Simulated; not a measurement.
**Notes on a calculation: ThP (CrB-type structure)**

Method: PBE, scalar-relativistic; no spin polarisation; PAW, 420 eV, Γ-centred 10×10×8 mesh, 0.05 eV Gaussian smearing; PAW files: the program's generated set soft_2.

The start was a prototype's sites filled with these elements. The Crystallography Open Database lists the compound in space group Fm-3m (rock salt), so this is a trial structure.

The first cell:

```
CELL_PARAMETERS angstrom
2.09387 -5.53312 0.00000
2.09387 5.53312 0.00000
0.00000 0.00000 4.12643
ATOMIC_POSITIONS crystal
Th 0.85475 0.14525 0.25000
Th 0.14525 0.85475 0.75000
P 0.56400 0.43600 0.25000
P 0.43600 0.56400 0.75000
```

The steps in volume:

| run | level | k-mesh | kind | V (Å³/atom) | P (GPa) | E − E(final) (meV/atom) | gap on the mesh (eV) |
| --- | --- | --- | --- | --- | --- | --- | --- |
| 1 | PBE | 6×6×6 | fixed cell | 23.90 | -4.1 | – | metal |
| 2 | PBE | 6×6×6 | shape and atoms relaxed, volume fixed | 23.90 | 0.4 | – | metal |
| 3 | PBE | 6×6×6 | shape and atoms relaxed, volume fixed | 24.00 | 0.0 | – | metal |
| 4 | PBE | 10×10×8 | shape and atoms relaxed, volume fixed | 24.00 | 0.2 | 0.1 | metal |
| 5 | PBE | 10×10×8 | shape and atoms relaxed, volume fixed | 24.10 | -0.1 | 0.0 | metal |

The final structure (symmetry read at 0.01 Å). The structure is orthorhombic, space group Cmcm (No. 63). Conventional cell: a = 3.843 Å, b = 11.359 Å, c = 4.416 Å, α = 90.00°, β = 90.00°, γ = 90.00°. Th (site symmetry m2m) is surrounded by 7 P at 2.93 to 3.36 Å. Around P (site symmetry m2m) lie 7 Th at 2.93 to 3.36 Å. (Neighbours are counted to 15 % beyond the shortest distance.)

| atom | site | symmetry | x | y | z |
| --- | --- | --- | --- | --- | --- |
| Th | 4c | m2m | 0.5000 | 0.6287 | 0.2500 |
| P | 4c | m2m | 0.5000 | 0.8866 | 0.2500 |

At the final geometry the gap, band path included, is zero (metallic). Against the elements' standard states, run alike and uncorrected, the formation energy is -1.30 eV/atom. The runs in the table took roughly 7 core-minutes.

**Reading the result.**

A formal count (Th⁴⁺, P³⁻) leaves 1 electron a formula unit beyond the anions' closed shells. It goes into the bands above the anion p states, which fits the metal found.

Scalar-relativistic only: spin–orbit splittings of the heavy atoms' levels are missing.
